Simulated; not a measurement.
input.yaml

```yaml
crystal:
  lattice:
    - [0.0, 2.4330167219, 2.4330167219]
    - [2.4330167219, 0.0, 2.4330167219]
    - [2.4330167219, 2.4330167219, 0.0]
  atoms:
    - { symbol: Co, position: [0.125, 0.125, 0.125], spin: 1.745 }
    - { symbol: Co, position: [0.875, 0.875, 0.875], spin: 1.745 }
hamiltonian:
  xc: pbe
  pseudopotentials:
    kind: paw
    paw:
      Co: "pseudopotentials/Co.paw"
basis:
  ecutwfc: 420
  fft_grid_basis: typed
kpoints:
  mp_grid: { grid: [12, 12, 12], shift: [0, 0, 0] }
magnetization:
  spin_polarized: true
scf:
  occupations: { method: fermi_dirac, width: 0.05 }
  lower_state_search: "off"
output:
  stress: true
```

Terminal output

```
Engine: dft, x86_64-unknown-linux-gnu
Pseudopotentials: kind: paw
Pseudopotential: Co, paw, valence charge 17, recommended cutoff 420 eV (normal) 
Functional definition: PBE
  parameter kappa = 0.804
  parameter beta = 0.06672455060314922
  exchange = pbe_x(kappa = kappa, mu = beta*pi^2/3)
  correlation = pbe_c(beta = beta)
Crystal: 2 atoms, lattice volume = 28.805 Å³
Basis set: ecut = 420 eV, 537 PW (Γ)
Bands: 23, of which v1, the nominal top of the filled ones, is band 17 counted from 1 (16 counted from 0)
Symmetry: 48 space group operations
Space group: Fd-3m (ITA 227), of the structure as read, at distance tolerance 3.1e-5 Å
Magnetic group: BNS 227.128 (UNI 1630), of the structure as read, at distance tolerance 3.1e-5 Å
k-points: 72 of 1728
Non-local potential: Co, projectors of the file, l = 0: 3, l = 1: 2, l = 2: 3, l = 3: 1
PAW form: soft (Blöchl's): semilocal exchange-correlation on the pseudo side does not see the compensation charge
PAW one-centre angular grid: Co, 590 points (default); XC on 64 Gauss nodes
Initial density: superposition of atomic densities (chi_scale 0.1, normalization cell)
Starting moments: Σ|m| = 3.49 μB on 2 of 2 sites
Initial wavefunctions: pseudopotential atomic-orbital guess
Functional: x = pbe(κ = 0.804, μ = 0.2195149727645171), c = pbe(β = 0.06672455060314922)
SCF iter   1: F=—  HF=-10249.731274 eV  |F-HF|=—  |Δ(HF+E_count)|=         —  Δρ=4.58e-2 (↑4.58e-2 ↓3.73e-2)  dr2=1.58e0  dr2_m=8.41e-2  M=3.041 μB ∫|m|=3.052 μB  β_m=0.30  ethr=3.10e-3  ⟨swp⟩=5.5  Hψ=12872  notcnv=0
spin=Collinear: Kerker preconditioning applied to the charge; magnetization (m = ρ↑ − ρ↓) channel mixes plain (no charge-response kernel on spin).
SCF iter   2: F=—  HF=-10249.596420 eV  |F-HF|=—  |Δ(HF+E_count)|=   1.35e-1  Δρ=2.47e-2 (↑1.70e-2 ↓2.47e-2)  dr2=4.23e-1  dr2_m=3.82e-2  M=2.917 μB ∫|m|=2.951 μB  β_m=0.30  ethr=3.10e-3  ⟨swp⟩=2.5  Hψ=5872  notcnv=0  defer=71
SCF iter   3: F=—  HF=-10249.562048 eV  |F-HF|=—  |Δ(HF+E_count)|=   3.44e-2  Δρ=1.79e-2 (↑1.25e-2 ↓1.79e-2)  dr2=2.03e-1  dr2_m=2.30e-2  M=2.866 μB ∫|m|=2.921 μB  β_m=0.30  ethr=1.25e-3  ⟨swp⟩=2.0  Hψ=3919  notcnv=0  defer=71
SCF iter   4: F=—  HF=-10249.497392 eV  |F-HF|=—  |Δ(HF+E_count)|=   6.47e-2  Δρ=9.58e-3 (↑9.58e-3 ↓7.04e-3)  dr2=7.29e-3  dr2_m=1.54e-2  M=2.824 μB ∫|m|=2.897 μB  β_m=0.30  ethr=5.97e-4  ⟨swp⟩=2.5  Hψ=5338  notcnv=0  defer=71
SCF iter   5: F=—  HF=-10249.514248 eV  |F-HF|=—  |Δ(HF+E_count)|=   1.69e-2  Δρ=8.93e-3 (↑8.93e-3 ↓5.59e-3)  dr2=6.97e-3  dr2_m=1.16e-2  M=2.787 μB ∫|m|=2.875 μB  β_m=0.30  ethr=2.14e-5  ⟨swp⟩=2.1  Hψ=6356  notcnv=0  defer=71
SCF iter   6: F=—  HF=-10249.528682 eV  |F-HF|=—  |Δ(HF+E_count)|=   1.44e-2  Δρ=5.98e-3 (↑5.98e-3 ↓5.65e-3)  dr2=3.09e-4  dr2_m=8.79e-3  M=2.754 μB ∫|m|=2.855 μB  β_m=0.30  ethr=2.05e-5  ⟨swp⟩=2.0  Hψ=6471  notcnv=0  defer=71
...
iteration 52: the SCF's residuals had fallen too slowly under its mixing. It goes on by minimising its free energy, and can end on another state than longer mixing would; under `scf.algorithm: density_mixing` no SCF does so, but by `scf.convergence.dm_fallback`
SCF iter  53: F=—  HF=-10249.581807 eV  |F-HF|=—  |Δ(HF+E_count)|=   5.59e-2  Δρ=1.32e-2 (↑2.73e-3 ↓1.32e-2)  dr2=1.46e-2  dr2_m=1.67e-2  M=1.343 μB ∫|m|=1.445 μB  ethr=6.85e-8  ⟨swp⟩=3.4  Hψ=24852  notcnv=0
SCF iter  54: F=—  HF=-10249.585038 eV  |F-HF|=—  |Δ(HF+E_count)|=   3.23e-3  Δρ=7.54e-3 (↑7.54e-3 ↓7.14e-3)  dr2=1.97e-4  dr2_m=1.42e-2  M=1.216 μB ∫|m|=1.289 μB  ethr=6.85e-8  ⟨swp⟩=3.1  Hψ=17074  notcnv=0
SCF iter  55: F=—  HF=-10249.593537 eV  |F-HF|=—  |Δ(HF+E_count)|=   8.50e-3  Δρ=7.23e-4 (↑7.23e-4 ↓5.29e-4)  dr2=5.26e-6  dr2_m=1.03e-4  M=0.821 μB ∫|m|=0.860 μB  ethr=6.85e-8  ⟨swp⟩=3.2  Hψ=14209  notcnv=0
SCF iter  56: F=—  HF=-10249.593597 eV  |F-HF|=—  |Δ(HF+E_count)|=   6.03e-5  Δρ=7.85e-5 (↑7.85e-5 ↓5.76e-5)  dr2=1.05e-7  dr2_m=1.21e-6  M=0.791 μB ∫|m|=0.827 μB  ethr=1.55e-8  ⟨swp⟩=2.2  Hψ=11159  notcnv=0
SCF iter  57: F=—  HF=-10249.593598 eV  |F-HF|=—  |Δ(HF+E_count)|=   7.56e-7  Δρ=1.22e-5 (↑9.32e-6 ↓1.22e-5)  dr2=9.30e-10  dr2_m=3.05e-8  M=0.788 μB ∫|m|=0.823 μB  ethr=2.94e-10  ⟨swp⟩=2.6  Hψ=12035  notcnv=0
SCF iter  58: F=-10249.593598 eV  HF=-10249.593598 eV  |F-HF|=1.11e-10  |Δ(HF+E_count)|=   1.89e-8  Δρ=1.64e-6 (↑1.64e-6 ↓1.39e-6)  dr2=1.43e-11  dr2_m=5.96e-10  M=0.787 μB ∫|m|=0.822 μB  ethr=2.73e-12  ⟨swp⟩=1.0  Hψ=9762  notcnv=0
SCF iter  59: F=-10249.593598 eV  HF=-10249.593598 eV  |F-HF|=1.07e-10  |Δ(HF+E_count)|=    0.00e0  Δρ=1.63e-6 (↑1.63e-6 ↓1.39e-6)  dr2=1.43e-11  dr2_m=5.94e-10  M=0.787 μB ∫|m|=0.822 μB  ethr=1.00e-12  ⟨swp⟩=1.0  Hψ=10694  notcnv=0
SCF 1 converged in 59 iterations: F = -10249.593598 eV  dr2 = 1.43e-11
SCF converged after 59 iterations
Magnetization: 0.7874 μB (17.3937 up, 16.6063 down)
Absolute magnetization: 0.8229 μB (∫|ρ↑−ρ↓|, with the PAW one-centre terms)
Spin contamination: 0.0040 ħ² per cell (⟨S²⟩ above its minimum at these occupations)
Per-site moments (μB) at R_I (Å): [(0.39007086199292024, 0.8691598942115674), (0.39007086199292046, 0.8691598942115674)]
Free energy (F): -10249.593598 eV
Harris-Foulkes:  -10249.593598 eV  (|F-HF|=1.07e-10)
Internal energy: -10249.561739 eV  (E = F + TS)
E sigma→0 (E₀):  -10249.577668 eV
Entropy (-TS):   -0.031859 eV (-15.930 meV/atom)
Fermi energy:    13.026624 eV
--- Per-component energies (eV) ---
  E_band       = -683.350320
  E_kinetic    = 914.093704
  E_local      = -7122.027155  (includes V_loc(G=0)·N_el)
  E_nonlocal   = 913.713268
  E_hartree    = 3005.525167
  E_xc         = -316.836124
  E_vxc        = -408.736805  (∫ρ·V_xc dr)
  E_paw        = -3037.168250  (= ΣΔE_a)
  E_vpaw       = -991.443806  (= ΣTr[D̂ρ^β])
  E_aug_tail   = 0.000117  (compensation charges beyond the density's cutoff)
  E_ewald      = -4606.862465
  E_smearing   = -0.031859  (= −TS)
  E_closure    = 0.000000  (closes the sum)
  Σ components = -10249.593598   (vs F -10249.593598, Δ=0.00e0)
--- Stress (GPa, compression-positive) ---
        5.441623      -0.000000      -0.000000
       -0.000000       5.441623       0.000000
       -0.000000      -0.000000       5.441623
  P = ⅓ Tr σ = 5.4416 GPa (54.416 kbar)
--- Band table (eV; the first three rows and the last of 144) ---
  k-point 0 ↑: bands = ["-82.5332", "-82.2558", "-45.9191", "-45.9191", "-45.9191", "-45.4809", "-45.4809", "-45.4809", "5.8953", "9.7155", "9.7155", "9.8787", "9.8787", "9.8787", "11.7518", "11.7518", "11.7518", "13.1620", "13.1620", "26.4969", "26.4969", "26.4969", "26.7569"]
  k-point 1 ↑: bands = ["-82.5296", "-82.2593", "-45.9225", "-45.9225", "-45.9184", "-45.4824", "-45.4775", "-45.4775", "6.0361", "9.6254", "9.6254", "9.8860", "10.0019", "10.0019", "11.6903", "11.7441", "11.7441", "13.1607", "13.1607", "24.0601", "25.5680", "25.5680", "27.5420"]
  k-point 2 ↑: bands = ["-82.5193", "-82.2694", "-45.9317", "-45.9317", "-45.9164", "-45.4863", "-45.4685", "-45.4685", "6.4491", "9.5412", "9.5412", "9.9152", "10.1612", "10.1612", "11.5179", "11.7459", "11.7459", "13.1514", "13.1514", "21.4573", "24.6739", "24.6739", "27.0306"]
  k-point 71 ↓: bands = ["-81.9087", "-81.9087", "-45.5480", "-45.5480", "-45.2329", "-45.2329", "-44.9135", "-44.9135", "9.3387", "9.3387", "10.5906", "10.5906", "11.1491", "11.1491", "11.5436", "11.5436", "13.7974", "13.7974", "15.6022", "15.6022", "16.1953", "16.1953", "28.0024"]
```

Launched by

```sh
dft run input.yaml --threads 1 --pin off --max-ram 3584MiB --backend cpu --events-out ev --progress --plain --runs-dir out
```

On 1 thread of Intel(R) Xeon(R) Platinum 8259CL CPU @ 2.50GHz (Skylake/Cascade Lake) (shared host) this took about 120 s of wall time and 99 s of CPU time.
